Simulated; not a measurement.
# C: what a guessed cell relaxes into, part 2 of 2

The task: take a trial cell of C to zero force and stress.

DFT PBE, scalar-relativistic, plane waves, PAW. The steps go on from the part before.

## 5. Spin check on a coarse mesh

Input file input.yaml:

```yaml
crystal:
  lattice:
    - [-1.2995994846, 2.2526716768, 3.6456475803]
    - [1.2995994846, -2.2526716768, 3.6456475803]
    - [1.2995994846, 2.2526716768, -3.6456475803]
  atoms:
    - { symbol: C, position: [0.353782848, 0.0, 0.353782848], spin: 1.0 }
    - { symbol: C, position: [0.646217152, 0.0, 0.646217152], spin: 1.0 }
    - { symbol: C, position: [0.8916467938, 0.2091254391, 0.6825213547], spin: 1.0 }
    - { symbol: C, position: [0.4733959156, 0.7908745609, 0.6825213547], spin: 1.0 }
    - { symbol: C, position: [0.5266040844, 0.2091254391, 0.3174786453], spin: 1.0 }
    - { symbol: C, position: [0.1083532062, 0.7908745609, 0.3174786453], spin: 1.0 }
basis:
  ecutwfc: 420
kpoints:
  mp_grid: { grid: [8, 8, 8] }
hamiltonian:
  xc: pbe
scf:
  occupations: { method: gaussian, width: 0.1 }
  lower_state_search: "off"
output:
  forces: true
  stress: true
  eigenvalues: true
  populations: true
magnetization:
  spin_polarized: true
```

The run is started by

```
dft run input.yaml --threads 1 --pin off --max-ram 2560MiB --backend cpu --events-out ev --progress --plain --runs-dir out
```

What it wrote (excerpt; [...] marks lines left out):

```text
[...]
SCF converged after 15 iterations
Magnetization: -0.0000 μB (12.0000 up, 12.0000 down)
Absolute magnetization: 0.0000 μB (∫|ρ↑−ρ↓|, with the PAW one-centre terms)
Spin contamination: 0.0000 ħ² per cell (⟨S²⟩ above its minimum at these occupations)
[...]
--- Löwdin populations: 6 sites ---
  site symbol       q [e]    m [muB]
     0      C      4.0137     0.0000
     1      C      4.0137     0.0000
     2      C      3.9576    -0.0000
     3      C      3.9576    -0.0000
     4      C      3.9576    -0.0000
     5      C      3.9576    -0.0000
  spilling = 0.005922 (of n_electrons = 24.000000)
```

Wall time 40 s (1 thread of Intel Xeon at 2.50GHz (Skylake/Cascade Lake), shared host); peak memory 0.42 GiB.

By site:

```csv
atom,Löwdin electrons
C1,4.01
C2,4.01
C3,3.96
C4,3.96
C5,3.96
C6,3.96
```

The same cell is solved with trial moments on C. The largest site moment that stays is 0.00 μB and the cell's total 0.00 μB. The workflow keeps spin only above 0.25 μB on a site, so the next run goes without spin.

## 6. Full relaxation

The end of the coarse run is made exact in the group found at a tolerance of 0.06 Å and reduced to its primitive cell.

Input file input.yaml:

```yaml
crystal:
  lattice:
    - [-1.2995994846, 2.2526716768, 3.6456475803]
    - [1.2995994846, -2.2526716768, 3.6456475803]
    - [1.2995994846, 2.2526716768, -3.6456475803]
  atoms:
    - { symbol: C, position: [0.353782848, 0.0, 0.353782848] }
    - { symbol: C, position: [0.646217152, 0.0, 0.646217152] }
    - { symbol: C, position: [0.8916467938, 0.2091254391, 0.6825213547] }
    - { symbol: C, position: [0.4733959156, 0.7908745609, 0.6825213547] }
    - { symbol: C, position: [0.5266040844, 0.2091254391, 0.3174786453] }
    - { symbol: C, position: [0.1083532062, 0.7908745609, 0.3174786453] }
basis:
  ecutwfc: 420
kpoints:
  mp_grid: { grid: [16, 16, 16] }
hamiltonian:
  xc: pbe
scf:
  occupations: { method: gaussian, width: 0.1 }
output:
  forces: true
  stress: true
  eigenvalues: true
relax:
  adjacent_minimum: "off"
  f_tol: 0.01
  max_steps: 80
  cell: { stress_tol: 0.05 }
```

The run is started by

```
dft run input.yaml --threads 1 --pin off --max-ram 2560MiB --backend cpu --events-out ev --progress --plain --runs-dir out
```

What it wrote:

```text
Warning: RAYON_NUM_THREADS=1 ignored (pool sized by the plan → 1); use --threads N
Engine: dft, x86_64-unknown-linux-gnu
Pseudopotentials: kind: paw
Pseudopotential: C, paw, valence charge 4, recommended cutoff 420 eV (normal), C.paw
Functional definition: PBE
  parameter kappa = 0.804
  parameter beta = 0.06672455060314922
  exchange = pbe_x(kappa = kappa, mu = beta*pi^2/3)
  correlation = pbe_c(beta = beta)
Crystal: 6 atoms, lattice volume = 42.692 Å³
Basis set: ecut = 420 eV, 839 PW (Γ), exchange–correlation on 60×60×60 points (8 copies of the dense FFT grid, shifted against one another)
Bands: 18, of which v1, the nominal top of the filled ones, is band 12 counted from 1 (11 counted from 0)
Symmetry: 8 space group operations
Space group: Immm (ITA 71), of the structure as read, at distance tolerance 3.5e-5 Å
k-points: 621 of 4096
Non-local potential: C, projectors of the file, l = 0: 2, l = 1: 2, l = 2: 1
PAW form: soft (Blöchl's): semilocal exchange-correlation on the pseudo side does not see the compensation charge
PAW one-centre angular grid: C, 110 points (default); XC on 64 Gauss nodes
Initial density: superposition of atomic densities (neutral atoms: chi_scale 0, normalization atom), corrected by the library's trained network
Initial wavefunctions: pseudopotential atomic-orbital guess
Functional: x = pbe(κ = 0.804, μ = 0.2195149727645171), c = pbe(β = 0.06672455060314922)
SCF iter   1: F=—  HF=-1500.270140 eV  |F-HF|=—  |Δ(HF+E_count)|=         —  Δρ=1.54e-2  dr2=8.64e-2  ethr=1.77e-3  ⟨swp⟩=5.6  Hψ=55680  notcnv=0  defer=133
preconditioner: auto → none  [metal: Δε(μ)=0.031 eV  Ē_g=14.836 eV  σ=0.100 eV  W_gap=0.17  n_scr=6 (ndim 8)  ℏωp=27.8 eV  f_vac=0.000  D(μ)=0.13/eV (n_scr^D=0)  sad-step TF]
SCF iter   2: F=—  HF=-1500.257887 eV  |F-HF|=—  |Δ(HF+E_count)|=   1.23e-2  Δρ=9.17e-3  dr2=3.89e-2  ethr=3.60e-4  ⟨swp⟩=1.0  Hψ=16146  notcnv=0  defer=134
SCF iter   3: F=—  HF=-1500.251029 eV  |F-HF|=—  |Δ(HF+E_count)|=   6.86e-3  Δρ=1.48e-3  dr2=6.68e-4  ethr=1.62e-4  ⟨swp⟩=2.0  Hψ=18683  notcnv=0  defer=134
SCF iter   4: F=—  HF=-1500.251282 eV  |F-HF|=—  |Δ(HF+E_count)|=   2.53e-4  Δρ=3.28e-4  dr2=8.27e-5  ethr=2.78e-6  ⟨swp⟩=2.0  Hψ=16939  notcnv=0  defer=134
SCF iter   5: F=—  HF=-1500.251289 eV  |F-HF|=—  |Δ(HF+E_count)|=   7.09e-6  Δρ=5.85e-5  dr2=2.23e-6  ethr=3.45e-7  ⟨swp⟩=2.1  Hψ=16407  notcnv=0  defer=188
SCF iter   6: F=-1500.251291 eV  HF=-1500.251291 eV  |F-HF|=2.25e-8  |Δ(HF+E_count)|=   1.73e-6  Δρ=6.22e-6  dr2=1.62e-8  ethr=4.17e-10  ⟨swp⟩=8.6  Hψ=62860  notcnv=0
SCF 1 converged in 6 iterations: F = -1500.251291 eV  dr2 = 1.62e-8
relax step   1: F+E_penalty+E_count = -1500.25129067 eV  Δ(F+E_penalty+E_count) = +0.000e0 eV  max|allowed force component| = 5.936e-2 eV/Å  Δτ_max = 0.0000 Å  P = +0.043 GPa  Ω = 42.692 Å³  (6 SCF iters, dr2 threshold 1.00e-7 eV, accepted)
Crystal: 6 atoms, lattice volume = 42.706 Å³
Initial density: handed on by an earlier stage of this run
Initial wavefunctions: those handed on with the density
iter 1 solved again at ethr=3.16e-8 eV; its pass at ethr=3.10e-3 eV (dr2=7.58e-6 eV) is discarded
SCF iter   1: F=—  HF=-1500.251267 eV  |F-HF|=—  |Δ(HF+E_count)|=         —  Δρ=1.58e-4  dr2=8.01e-6  ethr=3.16e-8  ⟨swp⟩=2.2  Hψ=73704  notcnv=0
preconditioner: auto → none  [metal: Δε(μ)=0.007 eV  Ē_g=14.796 eV  σ=0.100 eV  W_gap=0.04  n_scr=6 (ndim 8)  ℏωp=27.8 eV  f_vac=0.017  D(μ)=0.18/eV (n_scr^D=0)]
SCF iter   2: F=—  HF=-1500.251264 eV  |F-HF|=—  |Δ(HF+E_count)|=   2.28e-6  Δρ=6.86e-5  dr2=1.07e-6  ethr=3.16e-8  ⟨swp⟩=2.0  Hψ=17127  notcnv=0
SCF iter   3: F=-1500.251264 eV  HF=-1500.251264 eV  |F-HF|=3.16e-8  |Δ(HF+E_count)|=   1.75e-7  Δρ=2.58e-5  dr2=1.35e-7  ethr=9.18e-10  ⟨swp⟩=6.0  Hψ=53649  notcnv=0
SCF 2 converged in 3 iterations: F = -1500.251264 eV  dr2 = 1.35e-7
relax step   2: F+E_penalty+E_count = -1500.25126410 eV  Δ(F+E_penalty+E_count) = +2.657e-5 eV  max|allowed force component| = 2.406e-2 eV/Å  Δτ_max = 0.0004 Å  P = +0.020 GPa  Ω = 42.706 Å³  energy of the carried Pulay correction = -6.957e-5 eV  (3 SCF iters, dr2 threshold 2.20e-7 eV, accepted)
Crystal: 6 atoms, lattice volume = 42.713 Å³
iter 1 solved again at ethr=9.92e-9 eV; its pass at ethr=3.10e-3 eV (dr2=2.38e-6 eV) is discarded
SCF iter   1: F=—  HF=-1500.251237 eV  |F-HF|=—  |Δ(HF+E_count)|=         —  Δρ=9.60e-5  dr2=2.44e-6  ethr=9.92e-9  ⟨swp⟩=2.5  Hψ=72210  notcnv=0
preconditioner: auto → none  [metal: Δε(μ)=0.039 eV  Ē_g=14.795 eV  σ=0.100 eV  W_gap=0.21  n_scr=6 (ndim 8)  ℏωp=27.8 eV  f_vac=0.017  D(μ)=0.18/eV (n_scr^D=0)]
SCF iter   2: F=—  HF=-1500.251236 eV  |F-HF|=—  |Δ(HF+E_count)|=   6.12e-7  Δρ=3.89e-5  dr2=3.28e-7  ethr=9.92e-9  ⟨swp⟩=2.0  Hψ=16441  notcnv=0
SCF iter   3: F=—  HF=-1500.251236 eV  |F-HF|=—  |Δ(HF+E_count)|=   3.91e-8  Δρ=1.31e-5  dr2=5.91e-8  ethr=1.37e-9  ⟨swp⟩=2.2  Hψ=17079  notcnv=0
SCF iter   4: F=-1500.251236 eV  HF=-1500.251236 eV  |F-HF|=5.92e-10  |Δ(HF+E_count)|=   9.19e-9  Δρ=2.88e-6  dr2=1.21e-9  ethr=1.51e-10  ⟨swp⟩=5.0  Hψ=38686  notcnv=0
SCF 3 converged in 4 iterations: F = -1500.251236 eV  dr2 = 1.21e-9
relax step   3: F+E_penalty+E_count = -1500.25123635 eV  Δ(F+E_penalty+E_count) = +2.775e-5 eV  max|allowed force component| = 2.476e-3 eV/Å  Δτ_max = 0.0003 Å  P = +0.008 GPa  Ω = 42.713 Å³  energy of the carried Pulay correction = -1.048e-4 eV  (4 SCF iters, dr2 threshold 3.62e-8 eV, accepted)
Initial wavefunctions: pseudopotential atomic-orbital guess (no wavefunctions were taken with the density)
iter 1 solved again at ethr=1.14e-7 eV; its pass at ethr=3.10e-3 eV (dr2=2.73e-5 eV) is discarded
SCF iter   1: F=—  HF=-1500.251352 eV  |F-HF|=—  |Δ(HF+E_count)|=         —  Δρ=6.59e-6  dr2=2.75e-9  ethr=1.14e-7  ⟨swp⟩=3.5  Hψ=87090  notcnv=0
eigensolver tolerance schedule: the retry pair's looser diagonalisation over-reported the residual by 9916.54 of it (diagonalisation noise at 0.57 of the residual, at the tolerance the schedule requests for it); recorded, not acted on — ethr = c·dr2/N_el stays at c = 1.0e-1
SCF iter   2: F=—  HF=-1500.251352 eV  |F-HF|=—  |Δ(HF+E_count)|=   7.28e-7  Δρ=3.35e-6  dr2=7.41e-10  ethr=1.14e-11  ⟨swp⟩=3.1  Hψ=23258  notcnv=0
SCF iter   3: F=—  HF=-1500.251352 eV  |F-HF|=—  |Δ(HF+E_count)|=   1.71e-8  Δρ=8.92e-7  dr2=4.19e-10  ethr=3.09e-12  ⟨swp⟩=2.0  Hψ=18622  notcnv=0
SCF iter   4: F=-1500.251352 eV  HF=-1500.251352 eV  |F-HF|=4.09e-12  |Δ(HF+E_count)|=  1.99e-10  Δρ=1.67e-7  dr2=9.65e-12  ethr=1.00e-12  ⟨swp⟩=3.2  Hψ=45575  notcnv=0
SCF 4 converged in 4 iterations: F = -1500.251352 eV  dr2 = 9.65e-12
relax step   4: F+E_penalty+E_count = -1500.25135230 eV  Δ(F+E_penalty+E_count) = -1.159e-4 eV  max|allowed force component| = 2.469e-3 eV/Å  Δτ_max = 0.0000 Å  P = +0.012 GPa  Ω = 42.713 Å³  stress off target by 5.79e-2 GPa  SCF on the basis re-selected at this cell (its energy is not comparable with the rows above)  (4 SCF iters)
basis re-selected at this cell: Δ(F+E_penalty+E_count) = -1.159e-4 eV, ΔP = +0.004 GPa vs the last step (what re-selecting the basis moved, of the pressure what is left beyond the Pulay correction that the steps carried, after the strain that the cell walked since its last selection, with what the two solves' SCF thresholds leave and, on support functions, any second-order correction that the steps lacked; it is no measure of the basis error at this ecutwfc). This SCF's stress stands 5.79e-2 GPa from its target on what of the cell is left free (relax.cell.stress_tol is 5.00e-2 GPa) and its largest allowed force component is 2.47e-3 eV/Å (relax.f_tol is 1.00e-2 eV/Å): not within both, so this SCF does not close the relaxation
Crystal: 6 atoms, lattice volume = 42.715 Å³
iter 1 solved again at ethr=2.99e-10 eV; its pass at ethr=3.10e-3 eV (dr2=7.19e-8 eV) is discarded
SCF iter   1: F=—  HF=-1500.251344 eV  |F-HF|=—  |Δ(HF+E_count)|=         —  Δρ=1.87e-5  dr2=7.71e-8  ethr=2.99e-10  ⟨swp⟩=3.5  Hψ=80662  notcnv=0
SCF iter   2: F=—  HF=-1500.251344 eV  |F-HF|=—  |Δ(HF+E_count)|=   9.58e-8  Δρ=8.44e-6  dr2=1.07e-8  ethr=2.99e-10  ⟨swp⟩=2.8  Hψ=18656  notcnv=0
SCF iter   3: F=-1500.251344 eV  HF=-1500.251344 eV  |F-HF|=6.02e-10  |Δ(HF+E_count)|=   2.06e-9  Δρ=2.70e-6  dr2=1.78e-9  ethr=3.49e-11  ⟨swp⟩=4.3  Hψ=35483  notcnv=0
SCF 5 converged in 3 iterations: F = -1500.251344 eV  dr2 = 1.78e-9
relax step   5: F+E_penalty+E_count = -1500.25134410 eV  Δ(F+E_penalty+E_count) = +8.198e-6 eV  max|allowed force component| = 3.257e-4 eV/Å  Δτ_max = 0.0001 Å  P = +0.001 GPa  Ω = 42.715 Å³  energy of the carried Pulay correction = -9.132e-6 eV  (3 SCF iters, dr2 threshold 8.38e-9 eV, accepted)
iter 1 solved again at ethr=1.14e-7 eV; its pass at ethr=3.10e-3 eV (dr2=2.74e-5 eV) is discarded
SCF iter   1: F=—  HF=-1500.251353 eV  |F-HF|=—  |Δ(HF+E_count)|=         —  Δρ=2.94e-6  dr2=1.80e-9  ethr=1.14e-7  ⟨swp⟩=3.5  Hψ=87045  notcnv=0
eigensolver tolerance schedule: the retry pair's looser diagonalisation over-reported the residual by 15190.97 of it (diagonalisation noise at 1.27 of the residual, at the tolerance the schedule requests for it); recorded, not acted on — ethr = c·dr2/N_el stays at c = 1.0e-1
SCF iter   2: F=—  HF=-1500.251353 eV  |F-HF|=—  |Δ(HF+E_count)|=   9.07e-8  Δρ=1.38e-6  dr2=2.75e-10  ethr=7.52e-12  ⟨swp⟩=3.2  Hψ=24032  notcnv=0
SCF iter   3: F=-1500.251353 eV  HF=-1500.251353 eV  |F-HF|=3.89e-11  |Δ(HF+E_count)|=  8.96e-11  Δρ=6.85e-7  dr2=5.45e-11  ethr=1.00e-12  ⟨swp⟩=6.3  Hψ=48224  notcnv=0
SCF 6 converged in 3 iterations: F = -1500.251353 eV  dr2 = 5.45e-11
relax step   6: F+E_penalty+E_count = -1500.25135260 eV  Δ(F+E_penalty+E_count) = -8.505e-6 eV  max|allowed force component| = 3.593e-4 eV/Å  Δτ_max = 0.0000 Å  P = +0.001 GPa  Ω = 42.715 Å³  stress off target by 1.34e-2 GPa  SCF on the basis re-selected at this cell (its energy is not comparable with the rows above)  (3 SCF iters)
basis re-selected at this cell: Δ(F+E_penalty+E_count) = -8.505e-6 eV, ΔP = +0.000 GPa vs the last step (what re-selecting the basis moved, of the pressure what is left beyond the Pulay correction that the steps carried, after the strain that the cell walked since its last selection, with what the two solves' SCF thresholds leave and, on support functions, any second-order correction that the steps lacked; it is no measure of the basis error at this ecutwfc). This SCF's stress stands 1.34e-2 GPa from its target on what of the cell is left free (relax.cell.stress_tol is 5.00e-2 GPa) and its largest allowed force component is 3.59e-4 eV/Å (relax.f_tol is 1.00e-2 eV/Å): within both
SCF converged after 3 iterations
Free energy (F): -1500.251353 eV
Harris-Foulkes:  -1500.251353 eV  (|F-HF|=3.89e-11)
Internal energy: -1500.250476 eV  (E = F + TS)
E sigma→0 (E₀):  -1500.250914 eV
Entropy (-TS):   -0.000877 eV (-0.146 meV/atom)
Fermi energy:    10.938177 eV
--- Per-component energies (eV) ---
  E_band       = 27.917727
  E_kinetic    = 543.480180
  E_local      = -646.559515  (includes V_loc(G=0)·N_el)
  E_nonlocal   = 161.301246
  E_hartree    = 183.062516
  E_xc         = -288.292568
  E_vxc        = -357.347116  (∫ρ·V_xc dr)
  E_paw        = -594.647364  (= ΣΔE_a)
  E_vpaw       = -39.082142  (= ΣTr[D̂ρ^β])
  E_aug_tail   = 0.000052  (compensation charges beyond the density's cutoff)
  E_ewald      = -858.595023
  E_smearing   = -0.000877  (= −TS)
  E_closure    = 0.000000  (closes the sum)
  Σ components = -1500.251353   (vs F -1500.251353, Δ=0.00e0)
--- Forces (eV/Å), atoms counted from 1 ---
  atom   1  C     -0.00000000    -0.00035926    -0.00000000
  atom   2  C      0.00000000     0.00035926     0.00000000
  atom   3  C      0.00000000     0.00017065    -0.00031215
  atom   4  C     -0.00000000     0.00017065     0.00031215
  atom   5  C      0.00000000    -0.00017065    -0.00031215
  atom   6  C      0.00000000    -0.00017065     0.00031215
  max |Σ_I F_I| component: 2.78e-17 eV/Å
--- Stress (GPa, compression-positive) ---
       -0.000790      -0.000000      -0.000000
       -0.000000       0.013368      -0.000000
       -0.000000      -0.000000      -0.010053
  P = ⅓ Tr σ = 0.0008 GPa (0.008 kbar)
--- Band table (eV; the first three rows and the last of 621) ---
  k-point 0: bands = ["-10.7360", "-4.4279", "-4.4172", "-3.5987", "-1.0863", "1.2880", "4.6625", "4.7556", "6.8041", "8.0848", "8.6497", "9.2408", "14.4481", "15.0998", "15.1014", "16.2792", "17.2168", "18.5984"]
  k-point 1: bands = ["-10.6612", "-4.8524", "-3.9053", "-3.6108", "-0.9968", "1.4123", "4.3568", "4.7773", "6.4555", "8.0066", "8.2381", "9.3063", "14.2110", "15.3927", "15.5413", "16.3267", "16.9862", "18.8142"]
  k-point 2: bands = ["-10.4392", "-5.1747", "-3.6337", "-3.3308", "-0.7490", "1.7794", "3.5929", "4.7980", "5.5425", "7.5163", "7.7751", "9.1277", "13.9612", "15.7613", "16.0204", "16.6989", "16.7747", "19.1612"]
  k-point 620: bands = ["-9.1192", "-8.7051", "-5.2311", "-0.4866", "2.2768", "2.5351", "3.6996", "3.9032", "4.2803", "7.1597", "9.1086", "11.1165", "13.2740", "14.6874", "14.8590", "15.0246", "16.2828", "18.1180"]
--- Relaxed structure (4 steps of the walk, 4 accepted, 2 SCFs on fresh bases) ---
  F+E_penalty+E_count = -1500.25135260 eV   max|allowed force component| = 3.593e-4 eV/Å   (the final SCF, on the basis selected at the relaxed cell)
  cell:  # Å, volume = 42.7150 Å³
    - [-1.300252741278314, 2.252882362635052, 3.645471091527657]
    - [1.300252741278314, -2.252882362635052, 3.645471091527657]
    - [1.300252741278314, 2.252882362635052, -3.645471091527657]
  atoms:
    - { symbol: C, position: [0.3539143603121883, 5.871878895043221e-21, 0.3539143603121883] }
    - { symbol: C, position: [0.6460856396878117, -2.6978962671292782e-21, 0.6460856396878117] }
    - { symbol: C, position: [0.8916836922898482, 0.20915422066665643, 0.6825294716231918] }
    - { symbol: C, position: [0.47337525095653543, 0.7908457793333434, 0.6825294716231919] }
    - { symbol: C, position: [0.5266247490434646, 0.20915422066665657, 0.31747052837680806] }
    - { symbol: C, position: [0.10831630771015158, 0.7908457793333434, 0.317470528376808] }
```

It took 5.7 min on 1 thread of Intel Xeon at 2.50GHz (Skylake/Cascade Lake), shared host; peak memory 0.7 GiB.

The steps of the relaxation:

```
step  E - E(step 1) (eV/cell)  largest force component (eV/Å)  pressure (GPa)  volume (Å³)
   1                   0.0000                          0.0594            0.04        42.69
   2                   0.0000                          0.0241            0.02        42.71
   3                   0.0001                          0.0025            0.01        42.71
   4                  -0.0001                          0.0025            0.01        42.71
   5                  -0.0001                          0.0003            0.00        42.71
   6                  -0.0001                          0.0004            0.00        42.71
```

Step 1 is the start. Steps 4, 6 each repeat the geometry before them on a plane-wave basis chosen anew, so the energy can jump there without any move.

Lengths and angles in the start's conventional setting:

|  | before | after | change |
| --- | --- | --- | --- |
| a (Å) | 2.599 | 2.601 | +0.1 % |
| b (Å) | 4.505 | 4.506 | 0.0 % |
| c (Å) | 7.291 | 7.291 | 0.0 % |
| volume (Å³/atom) | 7.12 | 7.12 | +0.1 % |
| shortest distance (Å) | 1.318 | 1.316 | -0.1 % |
| space group (0.01 Å) | Immm | Immm | same |

Forces and stress were held to the start's 8 operations: a distortion of lower symmetry was not tested.

## 7. A run with other settings

Input file input.yaml:

```yaml
crystal:
  lattice:
    - [-1.3002527413, 2.2528823626, 3.6454710915]
    - [1.3002527413, -2.2528823626, 3.6454710915]
    - [1.3002527413, 2.2528823626, -3.6454710915]
  atoms:
    - { symbol: C, position: [0.3539143603, 0.0, 0.3539143603] }
    - { symbol: C, position: [0.6460856397, 0.0, 0.6460856397] }
    - { symbol: C, position: [0.8916836923, 0.2091542207, 0.6825294716] }
    - { symbol: C, position: [0.473375251, 0.7908457793, 0.6825294716] }
    - { symbol: C, position: [0.526624749, 0.2091542207, 0.3174705284] }
    - { symbol: C, position: [0.1083163077, 0.7908457793, 0.3174705284] }
basis:
  ecutwfc: 420
kpoints:
  mp_grid: { grid: [16, 16, 16] }
hamiltonian:
  xc: pbe
scf:
  occupations: { method: gaussian, width: 2.0 }
  max_iter: 80
output:
  forces: true
  eigenvalues: true
  stress: true
```

The run is started by

```
dft run input.yaml --threads 1 --pin off --max-ram 2560MiB --backend cpu --events-out ev --progress --plain --runs-dir out
```

What it wrote (excerpt; [...] marks lines left out):

```text
Warning: RAYON_NUM_THREADS=1 ignored (pool sized by the plan → 1); use --threads N
band count auto-derived: 21 (N_el = 24.0; filled up to band 12; 18 by the electrons, moments and atoms)
[...]
Pseudopotentials: kind: paw
Pseudopotential: C, paw, valence charge 4, recommended cutoff 420 eV (normal), C.paw
Functional definition: PBE
[...]
Crystal: 6 atoms, lattice volume = 42.715 Å³
[...]
--- Stress (GPa, compression-positive) ---
       -9.160664       0.000000       0.000000
        0.000000      10.711656       0.000000
        0.000000       0.000000       0.677566
  P = ⅓ Tr σ = 0.7429 GPa (7.429 kbar)
--- Band table (eV; the first three rows and the last of 621) ---
  k-point 0: bands = ["-10.8099", "-4.4970", "-4.4763", "-3.7109", "-1.0904", "1.2481", "4.5987", "4.7484", "6.7454", "8.0335", "8.5874", "9.1420", "14.3899", "15.0516", "15.0680", "16.2624", "17.1911", "18.5518", "18.9184", "19.0833", "20.2693"]
[...]
```

Run time: 61 s. Hardware: 1 thread of Intel Xeon at 2.50GHz (Skylake/Cascade Lake), shared host; peak memory 0.69 GiB.

## 8. Checking the result

The run converged and reported no error. That alone doesn't make the input a sound one.

The suspect setting: scf.occupations.width is 2.0. Occupations are smeared over electronvolts, wider than many features of the bands.

To undo it: set scf.occupations.width to 0.1.

```csv
run,ending,energy change,pressure (GPa),gap (eV),force (eV/Å),cycles,time
step 6,converged,0,0.0,0.00,0.00,-,5.7 min
altered,converged,+14.1 meV/atom (σ→0),0.7,0.00,1.92,7,61 s
```

Changing the smearing moves the energy by +14.1 meV/atom (σ→0 values), and the pressure goes from 0.0 to 0.7 GPa and the largest force goes from 0.00 to 1.92 eV/Å.

## 9. Outcome

The summary covers parts 1 to 2. Changes of volume or cell count from the first structure of part 1.

```
                              quantity                                                                      value
symmetry at the end (tolerance 0.05 Å)                                                  space group Immm (No. 71)
                     conventional cell  a = 2.601 Å, b = 4.506 Å, c = 7.291 Å, α = 90.00°, β = 90.00°, γ = 90.00°
                                volume                                                               7.12 Å³/atom
        energy over the standard state                                                              +0.90 eV/atom
                       gap on the mesh                                                               none (metal)
```

**Reading.** The space group Immm (No. 71) is kept, and the volume per atom grows by 22.3 % from the first guess. It lies above the element's standard state, so it is metastable at best. No finished test with a distortion of lower symmetry is shown, so the end may be a saddle point. Other magnetic orders were not searched.
